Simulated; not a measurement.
**AlCu: the effect of functional**

The system is AlCu.

```
CELL_PARAMETERS angstrom
0.00000 2.25677 2.25677
2.25677 0.00000 2.25677
2.25677 2.25677 0.00000
ATOMIC_POSITIONS crystal
Al 0.75000 0.75000 0.75000
Cu 0.00000 0.00000 0.00000
```

The cell was built by a generator and needn't be a form met in nature.

Alike in all runs:

```yaml
Program: an electronic-structure code
Task: band structure
Potentials_or_basis: built-in PAW
k_mesh: 10 × 10 × 10
Occupations: fermi-dirac, width 0.05 eV
Spin: no spin polarisation
```

| functional | cutoff | pressure (GPa) |
| --- | --- | --- |
| LDA | 420 eV (not typed: the program's choice for these potentials) | 102.2 |
| PBEsol | 420 eV (not typed: the program's choice for these potentials) | ? |
| RPBE | 420 eV (not typed: the program's choice for these potentials) | 119.0 |
| revPBE | 420 eV (not typed: the program's choice for these potentials) | 117.9 |
| BLYP | 420 eV (not typed: the program's choice for these potentials) | 120.5 |
| r2SCAN | 500 eV (not typed: the program's choice for these potentials) | 111.3 |

What does the run with functional PBEsol give?

Pressure 108.4 GPa.

Caveats: the pressure on the cell as given is tens of GPa; the PAW data sets come from PBE, with cores solved anew for the run's functional, which leaves a small shift of forces and pressure.

Runs at the PBE level aren't shown here.

Wall-clock times with 2 atoms in the input: BLYP band structure, 2.2 s; RPBE band structure, 2.3 s; PBEsol band structure, 2.4 s; revPBE band structure, 3 s; LDA band structure, 3.2 s; r2SCAN band structure, 4.2 s. They ran on 2 threads of Arm Neoverse V2. The times give a sense of scale, and aren't a controlled comparison. The hosts were shared, so the times are rough. The program was a development build.
